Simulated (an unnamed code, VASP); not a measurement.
**Ge2Pt3 in VASP and in the unnamed code**

INCAR

```
SYSTEM = Ge2Pt3
PREC = Accurate
ENCUT = 520
EDIFF = 1E-7
ISMEAR = 0
SIGMA = 0.1
LREAL = .False.
LASPH = .True.
NELM = 100
ALGO = Fast
ISIF = 2
LWAVE = .False.
LCHARG = .False.
GGA = PE
NBANDS = 37
```

File KPOINTS:

```
Automatic mesh
0
Gamma
  4 4 4
  0 0 0
```

POSCAR

```
Ge2Pt3
1.0
    4.4696019600      0.0000000000      0.0000000000
    0.0000000000      4.4696019600      0.0000000000
    0.0000000000      0.0000000000      4.4696019600
Ge Pt
2 3
Direct
    0.5000000000      0.5000000000      0.5000000000
    0.0000000000      0.0000000000      0.0000000000
    0.5000000000      0.0000000000      0.0000000000
    0.0000000000      0.5000000000      0.0000000000
    0.0000000000      0.0000000000      0.5000000000
```

Input for the unnamed code:

```yaml
crystal:
  lattice:
    - [4.46960196, 0.0, 0.0]
    - [0.0, 4.46960196, 0.0]
    - [0.0, 0.0, 4.46960196]
  atoms:
    - { symbol: Ge, position: [0.5, 0.5, 0.5] }
    - { symbol: Ge, position: [0.0, 0.0, 0.0] }
    - { symbol: Pt, position: [0.5, 0.0, 0.0] }
    - { symbol: Pt, position: [0.0, 0.5, 0.0] }
    - { symbol: Pt, position: [0.0, 0.0, 0.5] }
basis:
  ecutwfc: 420
kpoints:
  mp_grid: { grid: [4, 4, 4] }
hamiltonian:
  xc: pbe
scf:
  occupations: { method: gaussian, width: 0.1 }
  lower_state_search: "off"
output:
  forces: true
  stress: true
  eigenvalues: true
```

Alike in both runs: task single point; functional PBE; k mesh 4 × 4 × 4; occupations gaussian, width 0.1 eV; no spin polarisation.

|  | VASP | unnamed code |
| --- | --- | --- |
| version | VASP 6.6.1 | unnamed code |
| potentials or method | VASP PAW PBE potentials, release 64 (Ge_d, Pt) | scalar-relativistic, plane waves, PAW |
| plane-wave cutoff (eV) | 520 | 420 |
| valence electrons in the cell | 58 | 82 |

VASP gave:

| Item | Value |
| --- | --- |
| gap on the k mesh at the Fermi level (eV) | none |
| pressure (GPa) | 22.0 |

Question: Which values does the unnamed code return?

Answer: gap on the k mesh at the Fermi level (eV): none; pressure (GPa): 21.4.

A gap of «none» marks a metal or a gap that the smearing closes. The two sets of potentials don't hold the same shells in valence.

Caveats: so large a pressure means that the cell lies far from this level's equilibrium, or that cutoff or potentials fall short (VASP). Spin-orbit coupling is left out, which matters for the levels of Pt.

Cost of the runs:

- unnamed code: 1 s of wall time on 1 thread of an AMD EPYC 9R45 (Zen 5), started by `dft run input.yaml --threads 1 --pin off --max-ram 2560MiB --backend cpu --events-out ev --progress --plain --runs-dir out`.

Each time is that of a single run on a host shared with other jobs, which can slow it. A time includes anything else that the run computed. The unnamed code was a development build.
